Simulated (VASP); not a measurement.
# From VASP inputs to the unnamed code: GaSb (strained wurtzite)

INCAR

```
NSW = 0
LCHARG = .FALSE.
SIGMA = 0.02
PREC = Accurate
ENCUT = 520
NELM = 120
GGA = PE
LREAL = .FALSE.
NBANDS = 26
IBRION = -1
EDIFF = 1E-7
ISMEAR = -1
ISIF = 2
LASPH = .TRUE.
LWAVE = .FALSE.
```

KPOINTS

```
KPOINTS created by Atomic Simulation Environment
0
Gamma
12 12 4
0 0 0
```

KPOINTS_OPT

```
special points
6
Reciprocal
0.0000000000 0.0000000000 0.0000000000 1
0.5000000000 0.0000000000 0.0000000000 1
0.3333333333 0.3333333333 0.0000000000 1
0.0000000000 0.0000000000 0.5000000000 1
0.5000000000 0.0000000000 0.5000000000 1
0.3333333333 0.3333333333 0.5000000000 1
```

POSCAR

```
Ga Sb
 1.0000000000000000
     4.3236387970057795    0.0000000000000000    0.0000000000000000
    -2.1618193985028897    3.7443810349949946    0.0000000000000000
     0.0000000000000000    0.0000000000000000    7.0487597353000000
 Ga  Sb
   2   2
Cartesian
  0.0000000000000001  2.4962540233299961 -0.0013023734972199
  2.1618193985028897  1.2481270116649981  3.5230774941527803
  0.0000000000000001  2.4962540233299961  2.6445872742347194
  2.1618193985028897  1.2481270116649981  6.1689671418847194
```

VASP ran with the recommended PBE PAW datasets (36 valence electrons in the cell).

**Question.** Translate these files to an unnamed-code input.

**Answer.** 

```yaml
crystal:
  lattice:
    - [4.323638797, 0.0, 0.0]
    - [-2.1618193985, 3.744381035, 0.0]
    - [0.0, 0.0, 7.0487597353]
  atoms:
    - { symbol: Ga, position: [0.3333333333, 0.6666666667, -0.0001847663] }
    - { symbol: Ga, position: [0.6666666667, 0.3333333333, 0.4998152337] }
    - { symbol: Sb, position: [0.3333333333, 0.6666666667, 0.3751847663] }
    - { symbol: Sb, position: [0.6666666667, 0.3333333333, 0.8751847663] }
kpoints:
  mp_grid: { grid: [12, 12, 4] }
  band_path:
    path:
      - [0.0, 0.0, 0.0]
      - [0.5, 0.0, 0.0]
      - [0.3333333333, 0.3333333333, 0.0]
      - [0.0, 0.0, 0.5]
      - [0.5, 0.0, 0.5]
      - [0.3333333333, 0.3333333333, 0.5]
    npoints: 1
hamiltonian:
  xc: pbe
scf:
  occupations: { method: fermi_dirac, width: 0.02 }
  n_extra_bands: 5
output:
  forces: true
  stress: true
  eigenvalues: true
```

Other inputs would serve too.

|  | VASP | unnamed code |
| --- | --- | --- |
| gap between bands v and c | 0.05 eV | 0.05 eV |
| least direct gap | 0.05 eV | 0.05 eV |
| pressure | 2.5 GPa | 2.5 GPa |
| largest force | 0.01 eV/Å | 0.01 eV/Å |

Datasets and cutoffs are each program's own. VASP's cell holds 36 valence electrons and the unnamed code's 56. The unnamed code's stress includes a Pulay correction; VASP's doesn't.

Time and hardware: the PBE single point behind this (4 atoms in its input) took 2.4 min on one MPI rank of Intel Xeon Platinum 8488C. Launch command: `mpirun -np 1 vasp_std`. The host was shared with other jobs.
